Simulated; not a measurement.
Theory: DFT PBE, scalar-relativistic, plane waves, PAW. All cells share a 420 eV cutoff and Γ-centred k meshes spaced at most about 0.3 Å⁻¹ (about 0.25 or finer for metals, 2π included). No spin polarisation.

Temperature and zero-point effects are left out.

Compare these two cells of Sn₅Ge₂Se, each relaxed at this level.

A.

Space group Immm (No. 71). a = 3.747 Å, b = 7.749 Å, c = 14.277 Å, α = 90.00°, β = 90.00°, γ = 90.00°
```json
{"atom": "Sn", "site": "2d", "symmetry": "mmm", "x": "0.0000", "y": "0.5000", "z": "0.0000"}
{"atom": "Sn", "site": "8l", "symmetry": "m..", "x": "0.5000", "y": "0.2395", "z": "0.8732"}
{"atom": "Ge", "site": "4j", "symmetry": "mm2", "x": "0.5000", "y": "0.0000", "z": "0.7168"}
{"atom": "Se", "site": "2a", "symmetry": "mmm", "x": "0.0000", "y": "0.0000", "z": "0.0000"}
```

B.

Space group R-3m:H (No. 166). a = 4.167 Å, b = 4.167 Å, c = 42.197 Å, α = 90.00°, β = 90.00°, γ = 120.00°
| atom | site | symmetry | x | y | z |
| --- | --- | --- | --- | --- | --- |
| Sn | 6c | 3m | 0.6667 | 0.3333 | 0.7097 |
| Sn | 6c | 3m | 0.3333 | 0.6667 | 0.7844 |
| Sn | 3b | -3m | 0.6667 | 0.3333 | 0.8333 |
| Ge | 6c | 3m | 0.0000 | 0.0000 | 0.7505 |
| Se | 3a | -3m | 0.0000 | 0.0000 | 0.0000 |

Question: Which form is favoured at zero pressure, and by what margin per atom?

Answer: B is lower, by 87 meV/atom. A has space group Immm (No. 71), 25.9 Å³/atom and no gap on its mesh; B has space group R-3m (No. 166), 26.4 Å³/atom and no gap. Counting Ge or Se atoms around Sn (for each partner element, those within 1.25 times its shortest distance or 1.15 times the sum of covalent radii, where it is the nearest in units of that sum or under 1.3; the shortest distance is added where it exceeds 1.18 times the sum of covalent radii; a slash parts the counts of unlike sites), A has Sn 2 from 3.1 Å/5 and B has Sn 3/6/6 from 4.2 Å. In A, Sn on a site of symmetry mmm has 2 Ge at 3.10 Å, 8 Sn at 3.30 Å, 2 Sn at 3.75 Å and 2 Se at 3.87 Å; around Ge lie 7 Sn at 2.90–3.10 Å; around Se lie 8 Sn at 3.20 Å, 2 Se at 3.75 Å and 2 Sn at 3.87 Å; 1 more site not described. In B, Sn on a site of symmetry 3m has 3 Ge at 2.96 Å and 3 Se at 3.01 Å; Ge has 6 Sn at 2.80–2.96 Å; around Se lie 6 Sn at 3.01 Å; 2 more sites not described. Both come from invented guesses.

The zero gap of Immm, R-3m may come from the functional, which often closes small gaps. Cells relaxed within their symmetry can be saddle points.
